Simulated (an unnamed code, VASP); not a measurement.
**BeC2: VASP beside the unnamed code**

```xyz
3
Lattice="-1.9442 1.9442 2.3117 1.9442 -1.9442 2.3117 1.9442 1.9442 -2.3117" Properties=species:S:1:pos:R:3 pbc="T T T"
Be    0.0000    0.0000    0.0000
C     0.0000    0.0000    2.9344
C     0.0000    0.0000    1.6890
```

The cell comes from a database or a generator and needn't be the stable form of this composition.

Alike in both runs: functional PBE; k mesh 8 × 8 × 8; occupations gaussian, width 0.1 eV; no spin polarisation.

The unnamed code relaxed the structure, and its values are those at the end. VASP's run is a single point on that final structure, the one shown.

|  | VASP | unnamed code |
| --- | --- | --- |
| version | VASP 6.6.1 | unnamed code |
| potentials or method | VASP PAW PBE potentials, release 64 (Be, C) | scalar-relativistic, plane waves, PAW |
| plane-wave cutoff (eV) | 520 | 420 |
| valence electrons in the cell | 10 | 10 |

```tsv
	VASP	unnamed code	unnamed code less VASP
gap on the k mesh at the Fermi level (eV)	2.90	2.88	-0.018
least direct gap on the mesh (eV)	3.32	3.31	-0.004
pressure (GPa)	0.1	0.0	-0.11
rms of the force components (eV/Å)	0.052	0.001	-0.0512
```

Caveats: the standard files for N, O and F lose accuracy on very short bonds. A k mesh can miss the band edges. A hybrid or GW would open this gap; PBE tends to underestimate it.
